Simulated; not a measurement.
# TeI: settings compared

The input file (plane waves):

```yaml
crystal:
  lattice:
    - [2.34264, 4.057568, 0.0]
    - [-2.34264, 4.057568, 0.0]
    - [0.0, 0.0, 7.281081]
  atoms:
    - { symbol: I, position: [0.0, 0.0, 0.0] }
    - { symbol: I, position: [0.0, 0.0, 0.5] }
    - { symbol: Te, position: [0.33333, 0.33334, 0.25] }
    - { symbol: Te, position: [0.66666, 0.66667, 0.75] }
  symmetry: { tolerance: 0.0003 }
kpoints:
  mp_grid: { grid: [5, 5, 3], shift: [0, 0, 0] }
magnetization:
  spin_polarized: false
scf:
  occupations: { method: fermi_dirac }
hamiltonian:
  pseudopotentials: { kind: paw }
  xc: pbe
basis:
  ecutwfc: 420
output:
  forces: true
  stress: true
  eigenvalues: true
```

Launch command:

```bash
dft run input.yaml --threads 1 --pin off --max-ram 2560MiB --backend cpu --events-out ev --progress --plain --runs-dir out
```

Origin of the cell: a known structure type with other elements, at an estimated volume, so it need not be a known compound.

The smearing width isn't typed, so it takes its default of 0.1 eV.

Output of this run (shortened):

```
Warning: the atoms were moved onto the symmetric positions of the space group found under crystal.symmetry.tolerance 3.0e-4 (fractional; no operation is sought that the atoms, as they stand i […]
Pseudopotentials: kind: paw
Pseudopotential: I, paw, valence charge 17, recommended cutoff 420 eV (normal), I.paw
Pseudopotential: Te, paw, valence charge 16, recommended cutoff 420 eV (normal), Te.paw
Functional definition: PBE
  exchange = pbe_x(kappa = kappa, mu = beta*pi^2/3)
  correlation = pbe_c(beta = beta)
Crystal: 4 atoms, lattice volume = 138.419 Å³
Basis set: ecut = 420 eV, 2695 PW (Γ), exchange–correlation on 64×64×100 points (8 copies of the dense FFT grid, shifted against one another)
Bands: 40, of which v1, the nominal top of the filled ones, is band 33 counted from 1 (32 counted from 0)
Symmetry: 24 space group operations
Space group: P63/mmc (ITA 194), of the structure as read, at distance tolerance 1.6e-3 Å
[… 5 lines left out …]
Initial density: superposition of atomic densities (neutral atoms: chi_scale 0, normalization atom), corrected by the library's trained network
Functional: x = pbe(κ = 0.804, μ = 0.219515), c = pbe(β = 0.066725)
SCF iter   1: F=—  HF=-28983.830242 eV  Δρ=1.11e-3  dr2=1.04e-3
SCF iter   2: F=—  HF=-28983.829617 eV  Δρ=5.24e-4  dr2=3.37e-4
SCF iter   3: F=—  HF=-28983.829421 eV  Δρ=1.09e-4  dr2=1.86e-5
SCF iter   4: F=—  HF=-28983.829461 eV  Δρ=2.54e-5  dr2=1.53e-6
SCF iter   5: F=-28983.829462 eV  HF=-28983.829462 eV  Δρ=7.18e-6  dr2=8.64e-8
SCF iter   6: F=-28983.829462 eV  HF=-28983.829462 eV  Δρ=2.00e-6  dr2=4.00e-9
SCF 1 converged in 6 iterations: F = -28983.829462 eV  dr2 = 4.00e-9
SCF converged after 6 iterations
Free energy (F): -28983.829462 eV
Harris-Foulkes:  -28983.829462 eV  (|F-HF|=2.61e-9)
Internal energy: -28983.707884 eV  (E = F + TS)
E sigma→0 (E₀):  -28983.768673 eV
Entropy (-TS):   -0.121577 eV (-30.394 meV/atom)
Fermi energy:    8.544345 eV
--- Per-component energies (eV) ---
  E_band       = -1246.527323
  E_kinetic    = 739.117643
  E_local      = -6228.468623  (includes V_loc(G=0)·N_el)
  E_nonlocal   = -806.242215
  E_hartree    = 3548.356961
  E_xc         = -504.635813
  E_vxc        = -465.145904  (∫ρ·V_xc dr)
  E_paw        = -18951.052365  (= ΣΔE_a)
  E_vpaw       = -1582.503686  (= ΣTr[D̂ρ^β])
  E_aug_tail   = -0.000422  (compensation charges beyond the density's cutoff)
  E_ewald      = -6780.783050
  E_smearing   = -0.121577  (= −TS)
  Σ components = -28983.829462   (vs F -28983.829462, Δ=0.00e0)
--- Forces (eV/Å), atoms counted from 1 ---
  atom   1  I      0.000000    -0.000000     0.000000
  atom   2  I     -0.000000    -0.000000     0.000000
  atom   3  Te     0.000000     0.000000     0.000000
  atom   4  Te     0.000000     0.000000     0.000000
  max |Σ_I F_I| component: 2.31e-18 eV/Å
--- Stress (GPa, compression-positive) ---
        1.075985       0.000000       0.000000
        0.000000       1.075985       0.000000
        0.000000       0.000000       6.673178
  P = ⅓ Tr σ = 2.9417 GPa (29.417 kbar)
```

The same input was run again with these changes:

1. `magnetization` { spin_polarized: false } → { spin_polarized: true } (starts: small); typed moments: I1 0.2, I2 0.2, Te3 0.2, Te4 0.2
2. `kpoints.mp_grid.grid` [5, 5, 3] → [4, 4, 2]
3. `scf.mixing.algorithm` default → msr1; `scf.mixing.beta` default → 0.05; `basis.ecutrho_ratio` default → 12; `scf.occupations.method` fermi_dirac → tetrahedron_uncorrected

```
 run        end  SCF iterations  P (GPa)  max force component (eV/Å)  moment (μB)  ΔE(σ→0) (meV/atom)
base  converged               6     2.94                       0.000            –                   0
   1  converged              14     2.94                       0.000         0.00                0.00
   2  converged               6     3.18                       0.000            –               52.08
   3  converged              11     2.99                       0.000            –                8.94
```

Energies are compared only where functional, datasets, charge and starting cell are the same.

Not properties of the system: run 2 (too coarse or loose: `kpoints.mp_grid.grid` = [4, 4, 2]).

Caveats of the base run: no spin-orbit coupling, though heavy elements are present; the k mesh is coarse if the cell is a metal.

Run 1: a starting moment was lost.

The base run took 6.6 s on 1 thread of Arm Neoverse N1 (shared host), peak memory 0.38 GiB, from the program's own first density.
